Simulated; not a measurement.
**ZrS2: a two-dimensional sheet**

The structure comes from a generated guess, relaxed at this level; another structure or a mixture of phases may lie lower.

All numbers below come from an electronic-structure code, DFT PBE+D3(BJ), scalar-relativistic, plane waves, PAW. Plane waves to 420 eV, a k mesh through Γ of 12×12×1 on the computed 6-atom cell and Gaussian smearing (0.02 eV); no spin polarisation.

This is a two-dimensional sheet: the third axis spans vacuum and isn't periodic.

```
CELL_PARAMETERS angstrom
3.64367 0.00000 0.00000
-1.82184 3.15551 0.00000
0.00000 0.00000 42.14225
ATOMIC_POSITIONS crystal
Zr 0.00000 0.00000 0.19852
Zr 0.33333 0.66667 0.34726
S 0.66667 0.33333 0.23306
S 0.33333 0.66667 0.16384
S 0.00000 0.00000 0.38193
S 0.66667 0.33333 0.31271
```

The zero of energy is the elements' standard structures at the same level; no fitted shifts are applied.

* Layer group: p-3m1 (No. 72)
* In-plane cell: a = 3.644 Å, b = 3.644 Å, γ = 120.0°
* Area per atom: 1.92 Å²
* Thickness between the outermost nuclei: 9.19 Å
* Energy over the elements: −1.529 eV/atom
* Band gap over mesh and path: 1.00 eV
* Löwdin character of the top 1 eV of the valence band: S 3p 90 %, Zr 4d 7 %
* Löwdin character of the lowest 1 eV of the conduction band: Zr 4d 75 %, S 3p 19 %
* Bader charges (e): Zr1 2.07, Zr2 2.07, S3 -1.04, S4 -1.04, S5 -1.04, S6 -1.04

Levels along Γ–M–K–Γ, in eV from a zero inside the gap, sorted by energy at each point. Points in fractions of the primitive reciprocal vectors: Γ (0.000 0.000 0.000), M (0.500 0.000 0.000), K (0.333 0.333 0.000).
```tsv
point	k (1/Å, with 2π)	band 21	band 22	band 23	band 24	band 25	band 26	band 27
Γ	0.000	-0.57	-0.57	-0.50	-0.50	1.16	1.16	1.16
-	0.142	-0.88	-0.86	-0.72	-0.66	1.22	1.22	1.35
-	0.284	-1.35	-1.03	-0.97	-0.70	1.18	1.22	1.75
-	0.427	-1.32	-1.26	-1.23	-0.67	1.02	1.09	2.16
-	0.569	-1.48	-1.42	-1.37	-0.89	0.81	0.93	2.48
-	0.711	-1.65	-1.52	-1.46	-1.23	0.64	0.80	2.72
-	0.853	-1.85	-1.51	-1.44	-1.44	0.54	0.71	2.88
M	0.996	-1.90	-1.50	-1.45	-1.42	0.50	0.67	2.93
-	1.078	-1.89	-1.61	-1.54	-1.45	0.59	0.76	2.92
-	1.160	-1.95	-1.82	-1.81	-1.48	0.82	0.96	2.87
-	1.242	-2.28	-2.13	-1.85	-1.53	1.10	1.22	2.83
-	1.324	-2.55	-2.29	-1.89	-1.62	1.39	1.48	2.78
-	1.406	-2.48	-2.25	-1.97	-1.74	1.65	1.71	2.64
-	1.488	-2.40	-2.17	-2.06	-1.87	1.86	1.87	2.53
K	1.570	-2.37	-2.12	-2.12	-1.93	1.92	1.92	2.52
-	1.735	-2.48	-2.16	-1.98	-1.74	1.79	1.88	2.33
-	1.899	-2.56	-2.36	-1.69	-1.37	1.64	1.80	2.08
-	2.063	-2.31	-2.29	-1.38	-0.98	1.53	1.68	1.86
-	2.227	-1.84	-1.81	-1.19	-0.69	1.49	1.61	1.70
-	2.392	-1.29	-1.28	-1.23	-0.66	1.48	1.52	1.53
-	2.556	-0.95	-0.87	-0.78	-0.72	1.28	1.29	1.34
Γ	2.720	-0.57	-0.57	-0.50	-0.50	1.16	1.16	1.16
```

The last run used a 12×12×1 mesh for its 6-atom cell and Gaussian smearing of 0.02 eV. Kohn–Sham gaps at this level usually fall short of measured ones.

One of the runs behind this, the PBE+D3(BJ) single point (6 atoms in its input), needed 5.1 min (wall time) on one thread of Intel Xeon at 2.5 GHz (Skylake/Cascade Lake), with a peak memory of 0.88 GiB. The command was `dft run input.yaml --threads 1 --pin off --max-ram 2560MiB --backend cpu --events-out ev --progress --plain --runs-dir out`. The host was shared, and the program was a development build.
